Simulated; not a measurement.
**GdCu (CsCl type): zero-pressure volume and bulk modulus with PBE + D3(BJ)**

The task here is to estimate one member of a computed series from the others.

Program: an electronic-structure code. Level of theory: DFT PBE + D3(BJ) with U = 6 eV on Gd 4f, scalar-relativistic, plane waves, PAW. These are calculated values, not measurements.

1 further run of the same task is left out (set aside as unsound or not needed).

## The system as given

The structure is cubic, space group Pm-3m (No. 221). Conventional cell: a = 3.502 Å, b = 3.502 Å, c = 3.502 Å, α = 90.00°, β = 90.00°, γ = 90.00°. Around Gd (site symmetry m-3m) lie 8 Cu at 3.03 Å. Around Cu (site symmetry m-3m) lie 8 Gd at 3.03 Å.

Structure file:

```cif
data_structure
_symmetry_space_group_name_H-M 'P 1'
_symmetry_Int_Tables_number 1
_cell_length_a 3.5020
_cell_length_b 3.5020
_cell_length_c 3.5020
_cell_angle_alpha 90.000
_cell_angle_beta 90.000
_cell_angle_gamma 90.000
_cell_volume 42.95
loop_
_atom_site_label
_atom_site_type_symbol
_atom_site_fract_x
_atom_site_fract_y
_atom_site_fract_z
_atom_site_occupancy
Gd1 Gd 0.00000 0.00000 0.00000 1
Cu1 Cu 0.50000 0.50000 0.50000 1
```

At PBE+U (U_eff = 6 eV on Gd 4f), an earlier run found 0.90 GPa for this cell of 21.474 Å³/atom (8×8×8 mesh), no gap, moments in the atoms' spheres Gd 7.11 μB.

Set-up of the first run:

File input.yaml:

```yaml
crystal:
  lattice:
    - [3.5020015762, 0.0, 0.0]
    - [0.0, 3.5020015762, 0.0]
    - [0.0, 0.0, 3.5020015762]
  atoms:
    - { symbol: Gd, position: [0.0, 0.0, 0.0], spin: 7.82 }
    - { symbol: Cu, position: [0.5, 0.5, 0.5] }
basis:
  ecutwfc: 420
  ecutrho_ratio: 4
kpoints:
  mp_grid: { grid: [8, 8, 8] }
hamiltonian:
  xc: pbe
  dispersion: d3bj
  hubbard: { sites: [{ species: Gd, l: f, u_eff: 6.0 }] }
scf:
  occupations: { method: gaussian, width: 0.05 }
  lower_state_search: "off"
output:
  forces: true
  stress: true
  eigenvalues: true
  populations: true
  hubbard: { sites: [{ species: Gd, l: f }] }
magnetization:
  spin_polarized: true
checkpoint:
  read: start.run
  write: ck
  compress: false
  write_wavefunctions: false
  write_every: 100000
```

start.run holds the state of a PBE+U run on this cell.

The run is started by

```bash
> dft run input.yaml --threads 4 --pin off --max-ram 6144MiB --backend cpu --events-out ev --progress --plain --runs-dir out
```

Steps of the session up to this table: At the given cell; Stepping to 21.072 Å³/atom; Stepping to 20.613 Å³/atom; Volume × 0.98 of the new zero; Volume × 1.02 of the new zero; Volume × 0.96 of the new zero; Volume × 1.04 of the new zero.

One table of the session follows, with a row left open; its other results are not shown here.

It belongs to the step «Energy and pressure against volume». 

| volume (Å³/atom) | energy (meV/atom) | pressure (GPa) |
| --- | --- | --- |
| 19.788 | 8.29 | 3.30 |
| 20.200 | 1.99 | 1.57 |
| 20.613 | 0.00 | 0.00 |
| 21.025 | ? | ? |
| 21.437 | 7.28 | -2.70 |

**Question.** Estimate the row for volume (Å³/atom) = 21.025.

Worked estimate for «energy (meV/atom)». A straight line through the neighbours (20.613, 0.00) and (21.437, 7.28) gives 0.00 + (7.28 − 0.00) × (21.025 − 20.613) / (21.437 − 20.613) = 3.64; a parabola fitted to 3 rows on both sides gives 1.77.

As computed: energy (meV/atom): 1.90; pressure (GPa): -1.42. In «energy (meV/atom)» the line misses by +1.74 and the parabola by -0.13.

Caveats from the session: Warnings in the runs' records: filled band counts differ across k points, stability check not made.

Run times: 8 of the runs behind this (inputs of 2 atoms) took 1.5 to 2.8 s of wall time each (median 2.5 s), on 4 threads of Arm Neoverse V2. Among them: PBE+U single point, 1.9 s. The hosts were shared with other jobs. The program was a development build.
